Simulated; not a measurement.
Computed with DFT PBE, scalar-relativistic, plane waves, PAW. All cells share a 420 eV cutoff and Γ-centred k meshes spaced about 0.3 Å⁻¹ or finer (0.25 for metals, 2π included). No spin polarisation.

Temperature and zero-point effects are left out.

Compare these two cells of Mg4S, each relaxed at this level.

A.

Space group P-3m1 (No. 164). a = 3.500 Å, b = 3.500 Å, c = 10.604 Å, α = 90.00°, β = 90.00°, γ = 120.00°
```json
{"atom": "Mg", "site": "2d", "symmetry": "3m.", "x": "0.3333", "y": "0.6667", "z": "0.1473"}
{"atom": "Mg", "site": "2d", "symmetry": "3m.", "x": "0.6667", "y": "0.3333", "z": "0.3835"}
{"atom": "S", "site": "1a", "symmetry": "-3m.", "x": "0.0000", "y": "0.0000", "z": "0.0000"}
```

B.

Space group R-3m:H (No. 166). a = 3.496 Å, b = 3.496 Å, c = 32.059 Å, α = 90.00°, β = 90.00°, γ = 120.00°
```
atom  site  symmetry       x       y       z
  Mg    6c        3m  0.6667  0.3333  0.9514
  Mg    6c        3m  0.3333  0.6667  0.8731
   S    3a       -3m  0.0000  0.0000  0.0000
```

Question: Which would you expect to be lower, and how large is the difference?

Answer: They are level within the accuracy (3 meV/atom apart, with A the lower in these runs). A has space group P-3m1 (No. 164), 22.5 Å³/atom and no gap on its mesh; B has space group R-3m (No. 166), 22.6 Å³/atom and no gap. Counting Mg atoms around S (those within 1.25 times the shortest such distance or 1.15 times the sum of covalent radii), A and B both have S 6. Both come from trial cells of a structure search, whose lowest cell (P-3m1, 22.5 Å³/atom) lies 38 meV/atom below the lower of the two.

The k mesh leaves some 4 meV/atom of noise in the energy of each metallic cell. With atoms moved at random, A and B came back. Some structure types and database cells were kept out of the candidates from the start, so a known form may be missing.

The near-degeneracy follows from how closely the two structures are related. Both stack close-packed layers, with one sulfur layer followed by four of magnesium, and sulfur sits in the octahedral environment it has in rocksalt MgS. They differ in the inner magnesium layers, which are stacked in hcp fashion in A and fcc fashion in B. The Mg–S contacts are therefore almost unchanged, and only the more distant neighbours in the metallic part differ, which costs little in a nearly free-electron metal. Elemental magnesium prefers hcp, which would fit A being lower, but a difference of 3 meV/atom cannot establish that order.

The absence of a gap is expected: sulfur takes up two electrons per formula unit, and the remaining magnesium valence electrons fill delocalised metal states. Neither cell is the ground state of this composition, since the search found one 38 meV/atom lower. Whether any Mg4S arrangement would survive against separation into Mg and MgS, the outcome expected from the known chemistry, is not tested by this comparison.

Time and hardware: 3 of the runs behind this (PBE cell relaxation; inputs of 5 to 10 atoms) needed 85 s to 5.5 min of wall time each, on one thread of AMD EPYC (Zen 3). Launch command: `dft run input.yaml --threads 1 --pin off --max-ram 2560MiB --backend cpu --events-out ev --progress --plain --runs-dir out`. The hosts were shared, and the program was a development build.
